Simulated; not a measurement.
Single sheet of SnSe (a trial structure of the puckered type):

```xyz
4
Lattice="4.5066 0.0000 0.0000 0.0000 4.2645 0.0000 0.0000 0.0000 30.0000" Properties=species:S:1:pos:R:3 pbc="T T F"
Sn    0.3063    1.0661   16.4303
Sn    2.5596    3.1984   13.5697
Se    2.2175    3.1984   16.2745
Se   -0.0359    1.0661   13.7255
```

Level of theory: DFT PBE+D3(BJ), scalar-relativistic, plane waves, PAW. Settings: cutoff 420 eV, Γ-centred mesh 6×8×1 on the computed 8-atom cell, Gaussian smearing of 0.02 eV; no spin polarisation. No periodic images along c.

Two copies are stacked at this cell; shifts count in fractions of a and b, turns are about the origin, and heights relax. Binding counts from two free sheets, negative where bound; one atom of each layer keeps its place in the plane.

(1) Order the stackings from most to least strongly bound.
A. Upper layer shifted by (0.5, 0)
B. Upper layer shifted by (0, 0.5)
C. Upper layer turned by 180 degrees and shifted by (0.5, 0.5)
D. Upper layer shifted by (0.5, 0.5)
E. Upper layer turned by 180 degrees and shifted by (0.5, 0)
F. Upper layer turned by 180 degrees and shifted by (0, 0)
G. Upper layer turned by 180 degrees and shifted by (0, 0.5)
H. Upper layer shifted by (0, 0)

An atom lies near a switch of its D3 coefficient C6 between reference coordination numbers, so the dispersion energy changes steeply there and can make or shift the minimum.

Answers

(1) C (-31.2 meV/Å²), B (-30.0 meV/Å²), A (-28.3 meV/Å²), F (-26.9 meV/Å²), H (-23.9 meV/Å²), G (-21.9 meV/Å²), E (-18.9 meV/Å²), D (-17.2 meV/Å²).

Cost: 9 runs of about 46 core-minutes in all, on AMD EPYC 9R45 (Zen 5) (shared hosts).